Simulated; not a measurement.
# Calculated with an electronic-structure code: K2WCl6, settings compared

The command:

```bash
dft run input.yaml --threads 1 --pin off --max-ram 2560MiB --backend cpu --events-out ev --progress --plain --runs-dir out
```

Input:

```yaml
crystal:
  lattice:
    - [0.0, 4.905044, 4.905044]
    - [4.905044, 0.0, 4.905044]
    - [4.905044, 4.905044, 0.0]
  atoms:
    - { symbol: W, position: [0.0, 0.0, 0.0] }
    - { symbol: K, position: [0.25, 0.25, 0.25] }
    - { symbol: K, position: [0.75, 0.75, 0.75] }
    - { symbol: Cl, position: [0.237, 0.763, 0.763] }
    - { symbol: Cl, position: [0.763, 0.237, 0.763] }
    - { symbol: Cl, position: [0.763, 0.237, 0.237] }
    - { symbol: Cl, position: [0.237, 0.763, 0.237] }
    - { symbol: Cl, position: [0.763, 0.763, 0.237] }
    - { symbol: Cl, position: [0.237, 0.237, 0.763] }
  symmetry: { tolerance: 0.0003 }
kpoints:
  mp_grid: { grid: [3, 3, 3], shift: [0, 0, 0] }
magnetization:
  spin_polarized: false
scf:
  occupations: { method: fermi_dirac }
hamiltonian:
  pseudopotentials: { kind: paw }
  xc: r2scan
basis:
  ecutwfc: 500
output:
  forces: true
  stress: true
  eigenvalues: true
```

Origin of the cell: a known structure type with other elements, at an estimated volume, so it need not be a known compound.

The smearing width isn't typed, so it takes its default of 0.1 eV.

Output of this run (shortened):

```
Pseudopotentials: kind: paw
Pseudopotential: W, paw, valence charge 14, recommended cutoff 500 eV (meta_gga), W.paw
Pseudopotential: K, paw, valence charge 9, recommended cutoff 500 eV (meta_gga), K.paw
Pseudopotential: Cl, paw, valence charge 7, recommended cutoff 500 eV (meta_gga), Cl.paw
Functional definition: r2SCAN
  exchange = r2scan_x(k0 = k0, k1 = k1, a1 = a1)
  correlation = r2scan_c
Crystal: 9 atoms, lattice volume = 236.025 Å³
Basis set: ecut = 500 eV, 5961 PW (Γ), exchange–correlation on 216×216×216 points (64 copies of the dense FFT grid, shifted against one another)
Bands: 46, of which v1, the nominal top of the filled ones, is band 37 counted from 1 (36 counted from 0)
Symmetry: 48 space group operations
[… 11 lines left out …]
Initial density: superposition of atomic densities (neutral atoms: chi_scale 0, normalization atom), corrected by the library's trained network
Functional: x = r2scan, c = r2scan; τ floored in thin density (d = 2e-4 eV/Å³)
SCF iter   1: F=—  HF=-19997.291454 eV  Δρ=4.63e-3  dr2=4.87e-2  dr2_τ=8.33e-2  defer=3
SCF iter   2: F=—  HF=-19997.377013 eV  Δρ=2.46e-3  dr2=2.82e-2  dr2_τ=1.03e-3  defer=5
SCF iter   3: F=—  HF=-19997.374466 eV  Δρ=1.60e-3  dr2=1.71e-2  dr2_τ=8.67e-5  defer=5
SCF iter   4: F=—  HF=-19997.372997 eV  Δρ=1.27e-3  dr2=6.89e-3  dr2_τ=7.30e-5  defer=5
SCF iter   5: F=—  HF=-19997.371886 eV  Δρ=6.28e-4  dr2=1.99e-3  dr2_τ=5.30e-5  defer=5
SCF iter   6: F=—  HF=-19997.371685 eV  Δρ=1.24e-4  dr2=3.88e-5  dr2_τ=2.86e-6  defer=5
SCF iter   7: F=—  HF=-19997.371604 eV  Δρ=2.95e-5  dr2=1.38e-6  dr2_τ=4.62e-7  defer=5
SCF iter   8: F=-19997.371605 eV  HF=-19997.371605 eV  Δρ=4.36e-6  dr2=2.77e-8  dr2_τ=5.43e-9
SCF 1 converged in 8 iterations: F = -19997.371605 eV  dr2 = 2.77e-8
SCF converged after 8 iterations
Free energy (F): -19997.371605 eV
Harris-Foulkes:  -19997.371605 eV  (|F-HF|=3.02e-8)
Internal energy: -19997.102148 eV  (E = F + TS)
E sigma→0 (E₀):  -19997.236876 eV
Entropy (-TS):   -0.269457 eV (-29.940 meV/atom)
Fermi energy:    5.455386 eV
--- Per-component energies (eV) ---
  E_band       = -681.499993
  E_kinetic    = 1927.377291
  E_local      = -4482.471277  (includes V_loc(G=0)·N_el)
  E_nonlocal   = 197.179137
  E_hartree    = 1596.979969
  E_xc         = -1141.725420
  E_vxc        = -1440.779087  (∫ρ·V_xc dr)
  E_paw        = -14168.044694  (= ΣΔE_a)
  E_vpaw       = -155.102191  (= ΣTr[D̂ρ^β])
  E_aug_tail   = 0.000176  (compensation charges beyond the density's cutoff)
  E_vtau       = 78.338564  (kinetic-family band-sum trace: ∫τ·v_τ [+ j·A + Jᵃ·Aᵃ] dr)
  E_ewald      = -3924.598570
  E_core_change = -1.798760  (= ΣΔE_core)
  E_smearing   = -0.269457  (= −TS)
  Σ components = -19997.371605   (vs F -19997.371605, Δ=0.00e0)
--- Forces (eV/Å), atoms counted from 1 ---
  atom   1  W      0.000000     0.000000    -0.000000
[… 3 lines left out …]
  atom   5  Cl    -0.000000    -0.803530    -0.000000
  atom   6  Cl     0.803530    -0.000000    -0.000000
  atom   7  Cl     0.000000     0.803530     0.000000
  atom   8  Cl     0.000000    -0.000000    -0.803530
  atom   9  Cl     0.000000     0.000000     0.803530
  max |Σ_I F_I| component: 7.77e-16 eV/Å
--- Stress (GPa, compression-positive) ---
        2.190880       0.000000      -0.000000
       -0.000000       2.190880       0.000000
        0.000000       0.000000       2.190880
  P = ⅓ Tr σ = 2.1909 GPa (21.909 kbar)
```

The same input was run again with these changes:

1. `hamiltonian.xc` r2scan → revpbe
2. `magnetization` { spin_polarized: false } → { spin_polarized: true } (starts: flip); `kpoints.mp_grid.grid` [3, 3, 3] → [1, 1, 1]; typed moments: none
3. `scf.occupations.method` fermi_dirac → gaussian; `scf.occupations.width` default → 0.2
4. `crystal.symmetry` misspelt as Symmetry; `scf.max_iter` default → 100

```csv
run,end,SCF iterations,P (GPa),max force component (eV/Å),moment (μB),ΔE(σ→0) (meV/atom)
base,converged,8,2.19,0.804,–,0
1,converged,8,5.04,0.962,–,–
2,converged,20,7.54,0.536,2.00,245.28
3,converged,8,2.13,0.799,–,1.36
4,input refused,0,–,–,–,–
```

Energies are compared only where functional, datasets, charge and starting cell are the same.

Not properties of the system: run 2 (too coarse or loose: `kpoints.mp_grid.grid` = [1, 1, 1]).

Caveats of the base run: no moments, though an odd count or open d shells may carry them; no spin-orbit coupling, though heavy elements are present; the k mesh is coarse if the cell is a metal.

Run 1: forces of this functional can be a tenth off on datasets made under PBE.
Run 2: one start, so the magnetic state may not be the lowest; spin is on but no moment was typed.
Run 3: wide smearing.

The base run took 8.8 s of wall time on 1 CPU thread(s) of a shared host, from the program's own first density.
